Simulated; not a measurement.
The elements of this relaxed trial crystal are hidden behind letters.

```
lattice vectors (Å)
  -4.2565    4.2565    2.6509
   4.2565   -4.2565    2.6509
   4.2565    4.2565   -2.6509
fractional positions
X 0.7225 0.9091 0.6316
X 0.0909 0.7225 0.8133
X 0.9091 0.2775 0.1867
X 0.2775 0.0909 0.3684
X 0.5000 0.5000 0.0000
Z 0.0000 0.0000 0.0000
```

Computed with DFT PBE, scalar-relativistic, plane waves, PAW. Plane waves to 420 eV, an 8×8×8 mesh through Γ for the 6-atom cell and 0.10 eV Gaussian smearing; no spin polarisation.

```
Space group                              : I4/m (No. 87)
Conventional cell                        : a = 8.513 Å, c = 5.302 Å
Volume per atom                          : 32.02 Å³
Density                                  : 6.12 g/cm³
Formation energy                         : −0.42 eV/atom
Gap on the 8×8×8 mesh of the 6-atom cell : 0 eV (a metal)
```

Energies are uncorrected and count from the elements' standard states at the same level.

Problem. X is a lanthanide and Z is a p-block element of period 2. Which elements are they?

Solution. X = La, Z = N, so the formula is La5N. Density times volume gives a mean mass of 6.12 × 32.02/1.6605 = 118.0 u per atom, and this set has 118.1 u. La on a site of symmetry m has 1 N at 2.49 Å and 12 La at 3.52–4.09 Å; La on a site of symmetry 4/m has 2 N at 2.65 Å, 8 La at 3.63 Å and 4 La at 3.96 Å; N is surrounded by 4 La at 2.49 Å and 2 La at 2.65 Å. Other sets within the hints have nearly the same mass, so mass alone doesn't settle it; this one was computed.

Symmetry constrained the relaxation, so the result can be a saddle point. Another cell of the same search, in P-3m1, lies 15 meV/atom lower, so this cell isn't the stable form at this level.

Time and hardware: 3 of the runs behind this (PBE cell relaxation; inputs of 6 to 12 atoms) needed 48 s to 6.4 min of wall time each, on one thread of Intel Xeon Platinum 8259CL (Skylake/Cascade Lake). Launch command: `dft run input.yaml --threads 1 --pin off --max-ram 2560MiB --backend cpu --events-out ev --progress --plain --runs-dir out`. The hosts were shared with other jobs. The program was a development build.
